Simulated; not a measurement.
## Na₄HgP₂: settings compared

Launch command:

```bash
dft run input.yaml --threads 1 --pin off --max-ram 2560MiB --backend cpu --events-out ev --progress --plain --runs-dir out
```

Input:

```yaml
crystal:
  lattice:
    - [4.979104, 0.027746, -0.058005]
    - [-2.465523, 4.350933, -0.014579]
    - [-0.114265, -2.995103, 8.565896]
  atoms:
    - { symbol: Na, position: [0.219309, 0.420838, 0.595704] }
    - { symbol: Na, position: [0.717825, 0.52286, 0.384739] }
    - { symbol: Hg, position: [0.962094, 0.024832, 0.028604] }
    - { symbol: P, position: [0.076659, 0.190783, 0.301497] }
    - { symbol: P, position: [0.952492, 0.802176, 0.710202], spin: 0.3 }
    - { symbol: Na, position: [0.430182, 0.761555, 0.239612] }
    - { symbol: Na, position: [0.612308, 0.178157, 0.789553] }
kpoints:
  mp_grid: { grid: [4, 5, 2], shift: [0.0, 0.0, 0.0] }
magnetization:
  spin_polarized: true
scf:
  occupations: { method: fermi_dirac, width: 0.0962 }
hamiltonian:
  pseudopotentials: { kind: paw }
  xc: pbe
basis:
  ecutwfc: 420
total_charge: 1.0
output:
  forces: true
  stress: true
  eigenvalues: true
```

Origin of the cell: a strained cell with displaced atoms, so it need not be a known compound.

Output of this run (shortened):

```
Pseudopotentials: kind: paw
Pseudopotential: Na, paw, valence charge 9, recommended cutoff 420 eV (normal), Na.paw
Pseudopotential: Hg, paw, valence charge 20, recommended cutoff 420 eV (normal), Hg.paw
Pseudopotential: P, paw, valence charge 5, recommended cutoff 420 eV (normal), P.paw
Functional definition: PBE
  exchange = pbe_x(kappa = kappa, mu = beta*pi^2/3)
  correlation = pbe_c(beta = beta)
Crystal: 7 atoms, lattice volume = 185.481 Å³
Basis set: ecut = 420 eV, 3635 PW (Γ), exchange–correlation on 72×72×128 points (8 copies of the dense FFT grid, shifted against one another)
Bands: 40, of which v1, the nominal top of the filled ones, is band 33 counted from 1 (32 counted from 0)
Symmetry: 1 space group operations
Space group: P1 (ITA 1), of the structure as read, at distance tolerance 5.7e-5 Å
[… 9 lines left out …]
Initial density: superposition of atomic densities (chi_scale 0.1, normalization cell, long waves kept (reshape's long-wave potential 0.37 eV rms))
Starting moments: Σ|m| = 0.3 μB on 1 of 7 sites
Functional: x = pbe(κ = 0.804, μ = 0.219515), c = pbe(β = 0.066725)
SCF iter   1: F=—  HF=-21282.092753 eV  Δρ=3.44e-2  dr2=2.07e1  dr2_m=1.11e-3  M=0.339 μB ∫|m|=0.345 μB
SCF iter   2: F=—  HF=-21279.635945 eV  Δρ=2.30e-2  dr2=1.28e1  dr2_m=7.35e-4  M=0.343 μB ∫|m|=0.354 μB  defer=89
SCF iter   3: F=—  HF=-21276.751935 eV  Δρ=1.06e-2  dr2=2.77e0  dr2_m=6.92e-4  M=0.271 μB ∫|m|=0.292 μB  defer=85
SCF iter   4: F=—  HF=-21276.200852 eV  Δρ=5.93e-3  dr2=1.06e0  dr2_m=7.86e-4  M=0.257 μB ∫|m|=0.281 μB  defer=78
SCF iter   5: F=—  HF=-21275.994327 eV  Δρ=4.07e-3  dr2=3.40e-1  dr2_m=6.04e-4  M=0.228 μB ∫|m|=0.265 μB  defer=78
[… 10 lines left out …]
SCF iter  16: F=—  HF=-21275.953360 eV  Δρ=4.38e-6  dr2=4.62e-7  dr2_m=3.29e-9  M=0.481 μB ∫|m|=0.526 μB  defer=64
SCF iter  17: F=—  HF=-21275.953360 eV  Δρ=2.76e-6  dr2=6.48e-8  dr2_m=7.46e-9  M=0.481 μB ∫|m|=0.527 μB
SCF iter  18: F=—  HF=-21275.953360 eV  Δρ=1.95e-6  dr2=5.10e-8  dr2_m=1.61e-9  M=0.481 μB ∫|m|=0.526 μB
SCF iter  19: F=—  HF=-21275.953360 eV  Δρ=9.38e-7  dr2=1.98e-8  dr2_m=3.20e-10  M=0.480 μB ∫|m|=0.526 μB
SCF iter  20: F=-21275.953360 eV  HF=-21275.953360 eV  Δρ=3.84e-7  dr2=4.76e-9  dr2_m=5.65e-11  M=0.480 μB ∫|m|=0.526 μB
SCF 1 converged in 20 iterations: F = -21275.953360 eV  dr2 = 4.76e-9
SCF converged after 20 iterations
Magnetization: 0.4802 μB (32.7401 up, 32.2599 down)
Absolute magnetization: 0.5264 μB (∫|ρ↑−ρ↓|, with the PAW one-centre terms)
Spin contamination: 0.0328 ħ² per cell (⟨S²⟩ above its minimum at these occupations)
Per-site moments (μB) at R_I (Å): [(0.002652, 1.037005), (0.001493, 1.130560), (0.004212, 0.962758), (0.006162, 0.962758), (0.278499, 1.145173), (0.000907, 1.138431), (0.007560, 1.161600)]
Free energy (F): -21275.953360 eV
Harris-Foulkes:  -21275.953360 eV  (|F-HF|=1.33e-9)
Internal energy: -21275.842138 eV  (E = F + TS)
E sigma→0 (E₀):  -21275.897749 eV
Entropy (-TS):   -0.111222 eV (-15.889 meV/atom)
Fermi energy:    3.513578 eV
--- Per-component energies (eV) ---
  E_band       = -1449.973189
  E_kinetic    = 1217.808614
  E_local      = -9466.016959  (includes V_loc(G=0)·N_el)
  E_nonlocal   = 598.315724
  E_hartree    = 3694.133821
  E_xc         = -491.664497
  E_vxc        = -574.012044  (∫ρ·V_xc dr)
  E_paw        = -12134.319406  (= ΣΔE_a)
  E_vpaw       = -614.336716  (= ΣTr[D̂ρ^β])
  E_aug_tail   = 0.000818  (compensation charges beyond the density's cutoff)
  E_ewald      = -4694.100253
  E_smearing   = -0.111222  (= −TS)
  E_deformation_potential = 10.011872  (in the stress; not in F)
[… 4 lines left out …]
  atom   3  Hg     0.738375    -0.170242    -1.982969
  atom   4  P     -0.193099    -0.502273    -0.481567
  atom   5  P     -0.895862     0.083351     1.579600
  atom   6  Na    -0.645572     0.412366    -0.216630
  atom   7  Na     0.112652     0.232671     0.113321
  max |Σ_I F_I| component: 5.58e-5 eV/Å
--- Stress (GPa, compression-positive) ---
        3.627753       0.241507       1.243308
        0.241507       3.488353       0.175776
        1.243308       0.175776       2.751497
  P = ⅓ Tr σ = 3.2892 GPa (32.892 kbar)
```

The same input was run again with these changes:

1. `accuracy` default → medium; `hamiltonian.xc` pbe → r2scan; `basis.ecutwfc` 420 → "40.4 Ry"
2. `accuracy` default → high
3. `scf.n_extra_bands` default → 4; `kpoints.mp_grid.shift` [0.0, 0.0, 0.0] → [0.5, 0.5, 0.5]
4. `ENCUT` default → 60; `scf.max_iter` default → 75

| run | end | SCF iterations | P (GPa) | max force component (eV/Å) | moment (μB) | ΔE(σ→0) (meV/atom) |
| --- | --- | --- | --- | --- | --- | --- |
| base | converged | 20 | – | 1.983 | 0.48 | 0 |
| 1 | converged | 28 | – | 1.844 | 0.86 | – |
| 2 | converged | 23 | – | 1.983 | 0.48 | 0.00 |
| 3 | converged | 19 | – | 1.961 | 0.65 | 2.90 |
| 4 | input refused | 0 | – | – | – | – |

Energies are compared only where functional, datasets, charge and starting cell are the same.

Caveats of the base run: charged cell with a uniform background, whose pressure depends on convention; no spin-orbit coupling, though heavy elements are present; one start, so the magnetic state may not be the lowest; the k mesh is coarse if the cell is a metal.

Time of the base run: 28 s of wall time on 1 CPU thread(s) of a shared host, from the program's own first density.
